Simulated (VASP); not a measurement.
# PbO: deformation potentials

PbO, P4/nmm (no. 129), 4 atoms in the cell. PBE, strained cells; PAW potentials Pb_d, O (PBE set).

Relative volume step: 0.01.

## Input

INCAR.step1:
```
SYSTEM = PbO
ALGO = Normal
EDIFF = 1E-7
EDIFFG = -0.005
ENCUT = 600
IBRION = 2
ISIF = 3
ISMEAR = 0
KPAR = 4
LASPH = .True.
LCHARG = .False.
LREAL = .False.
LWAVE = .False.
NELM = 100
NSW = 30
PREC = Accurate
SIGMA = 0.05
```

INCAR.step2, as INCAR.step1 but for:
```
- EDIFF = 1E-7
- ENCUT = 600
- ISIF = 3
- NSW = 30
+ EDIFF = 1E-6
+ ENCUT = 640
+ NSW = 15
```

KPOINTS.step1:
```
k-points
0
Gamma
  6 6 5
```

KPOINTS.step2:
```
Automatic mesh
0
Gamma
  8 8 7
  0 0 0
```

POSCAR.step1:
```
PbO
1.0
    3.9900000000      0.0000000000      0.0000000000
    0.0000000000      3.9900000000      0.0000000000
    0.0000000000      0.0000000000      5.0100000000
Pb O
2 2
Direct
    0.5000000000      0.0000000000      0.7600000000
    0.0000000000      0.5000000000      0.2400000000
    0.5000000000      0.5000000000      0.0000000000
    0.0000000000      0.0000000000      0.0000000000
```

POSCAR.step2:
```
PbO
1.0
    4.0574681075      0.0000000000      0.0000000000
    0.0000000000      4.0574681075      0.0000000000
    0.0000000000      0.0000000000      5.5235132094
Pb O
2 2
Direct
    0.5000000000      0.0000000000      0.7843439430
    0.0000000000      0.5000000000      0.2156560570
    0.5000000000      0.5000000000      0.0000000000
    0.0000000000      0.0000000000      0.0000000000
```

POSCAR.step3:
```
PbO
1.0
    4.0709481670      0.0000000000      0.0000000000
    0.0000000000      4.0709481670      0.0000000000
    0.0000000000      0.0000000000      5.5418638864
Pb O
2 2
Direct
    0.5000000000      0.0000000000      0.7843439430
    0.0000000000      0.5000000000      0.2156560570
    0.5000000000      0.5000000000      0.0000000000
    0.0000000000      0.0000000000      0.0000000000
```

POSCAR.step4:
```
PbO
1.0
    4.0438978787      0.0000000000      0.0000000000
    0.0000000000      4.0438978787      0.0000000000
    0.0000000000      0.0000000000      5.5050397830
Pb O
2 2
Direct
    0.5000000000      0.0000000000      0.7843439430
    0.0000000000      0.5000000000      0.2156560570
    0.5000000000      0.5000000000      0.0000000000
    0.0000000000      0.0000000000      0.0000000000
```

Commands (each step's output is kept before the next begins):
```
cat potpaw_PBE.64/Pb_d/POTCAR potpaw_PBE.64/O/POTCAR > POTCAR
cp INCAR.step1 INCAR
cp KPOINTS.step1 KPOINTS
cp POSCAR.step1 POSCAR
mpirun -np 4 vasp_std > vasp.out
rm WAVECAR CHG
cp INCAR.step2 INCAR
cp KPOINTS.step2 KPOINTS
cp POSCAR.step2 POSCAR
mpirun -np 4 vasp_std > vasp.out
rm WAVECAR CHG
cp POSCAR.step3 POSCAR
mpirun -np 4 vasp_std > vasp.out
rm WAVECAR CHG
cp POSCAR.step4 POSCAR
mpirun -np 4 vasp_std > vasp.out
```

## Result

- Gap against ln V (eV): 4.25
- Direct gap at Γ against ln V (eV): -2.20
- Gap under pressure, all axes scaled alike (meV/GPa): -158.3
- Gap on the mesh run (eV): 1.744
- Modulus for equal scaling of all axes (GPa): 27

VASP 6.6.1 took 566 s on 4 cores (AMD EPYC 7R43 (Zen 3)), a shared host.
